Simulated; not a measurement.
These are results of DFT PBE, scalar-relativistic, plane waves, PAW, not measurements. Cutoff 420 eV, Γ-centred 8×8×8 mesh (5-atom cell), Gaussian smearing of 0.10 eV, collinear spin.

Formation energies are uncorrected and refer to the elements' standard structures at the same level (F₂ as a molecule).

**Question.** Propose a candidate for a cubic metal with formula ZrInF3, with a formation energy near −2.22 eV/atom, a density near 5.03 g/cm³ and a net moment near 0.3 μB per atom, in a cell of 5 atoms.

**Answer.** ZrInF3, space group Pm-3m (No. 221). Zr is surrounded by 6 F at 2.21 Å; around In lie 12 F at 3.13 Å (long contacts); F is surrounded by 2 Zr at 2.21 Å, 4 In at 3.13 Å and 8 F at 3.13 Å.

```yaml
crystal:
  lattice:
    - [4.42842, 0.00000, 0.00000]
    - [0.00000, 4.42842, 0.00000]
    - [0.00000, 0.00000, 4.42842]
  atoms:
    - { symbol: Zr, position: [0.00000, 0.00000, 0.00000] }
    - { symbol: In, position: [0.50000, 0.50000, 0.50000] }
    - { symbol: F, position: [0.50000, 0.00000, 0.00000] }
    - { symbol: F, position: [0.00000, 0.50000, 0.00000] }
    - { symbol: F, position: [0.00000, 0.00000, 0.50000] }
```

| Quantity | Value |
| --- | --- |
| Volume per atom | 17.37 Å³ |
| Density | 5.03 g/cm³ |
| Formation energy | −2.22 eV/atom |
| Gap on the 8×8×8 mesh of the 5-atom cell | 0 eV (a metal) |
| Net moment per atom | 0.31 μB |
| Moment by site | Zr 0.6 μB |

The cell was found from a structure generator's guess, not taken from experiment. Other answers may fit too; this one was computed.

The magnetic state reached may not be the lowest. Symmetry constrained the relaxation, so the result can be a saddle point. Another cell of ZrInF3 relaxed alike but without spin, in P4mm, lies 28 meV/atom lower, so this cell isn't the stable form at this level. Site moments count only spheres around the atoms; the net moment includes the space between them.

Wall-clock times with 5 atoms in the input, where recorded: PBE single point (2 runs), 1.4 to 5.4 s each; PBE cell relaxation (3 runs), 5.9 s to 3.3 min each. They ran on one thread of Arm Neoverse V2. Launch command: `dft run input.yaml --threads 1 --pin off --max-ram 2560MiB --backend cpu --events-out ev --progress --plain --runs-dir out`. Each time covers all that its run computed. The hosts were shared, and the program was a development build.
